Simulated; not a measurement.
Theory: DFT PBE, scalar-relativistic, plane waves, PAW, and for the lanthanide a 4f-in-core norm-conserving potential. All cells share a 690 eV cutoff and Γ-centred k meshes spaced at most about 0.3 Å⁻¹ (about 0.25 or finer for metals, 2π included). Spin is collinear in cells that carry moments; the others ran without spin or lost their moments.

Temperature and zero-point effects are left out.

Two forms of HoRhS3 were relaxed alike.

A. (parallel moments up to 0.4 μB)

```xyz
10
Lattice="4.0211 0.0000 0.0000 -2.0105 3.4823 0.0000 0.0000 0.0000 15.3776" Properties=species:S:1:pos:R:3 pbc="T T T"
Ho    0.0000    0.0000    7.6888
Ho    0.0000    0.0000    0.0000
Rh    2.0105    1.1608    3.8444
Rh    0.0000    2.3216   11.5332
S     2.0105    1.1608    1.4228
S     2.0105    1.1608    6.2660
S     0.0000    2.3216   13.9548
S     0.0000    2.3216    9.1116
S     0.0000    0.0000   11.5332
S     0.0000    0.0000    3.8444
```

B. (no moments)

```xyz
5
Lattice="4.0212 0.0000 0.0000 0.0000 4.0212 0.0000 0.0000 0.0000 6.4155" Properties=species:S:1:pos:R:3 pbc="T T T"
Ho    2.0106    2.0106    3.2692
Rh    0.0000    0.0000    0.2267
S     2.0106    0.0000    1.3342
S     0.0000    2.0106    1.3342
S     0.0000    0.0000    4.1530
```

Problem. Which is lower in energy, and by how much?

Solution. A is lower, by 143 meV/atom. A has space group P6_3/mmc (No. 194), 21.5 Å³/atom and no gap on its mesh; B has space group P4mm (No. 99), 20.7 Å³/atom and no gap. Counting S atoms around Ho and Rh (those within 1.25 times the shortest such distance or 1.15 times the sum of covalent radii, 1.27 where that leaves under three), A has Ho 6, Rh 5 and B has Ho 8, Rh 5. Their magnetic states differ too, which can make part of the margin. The lower one is the more open, so pressure narrows the difference. Both come from invented guesses.

The magnetic state reached may not be the lowest. Cells relaxed within their symmetry can be saddle points. Some structure types and database cells were kept out of the candidates from the start, so a known form may be missing.

The lanthanide is trivalent by construction, without f bands, f moments or other valences.
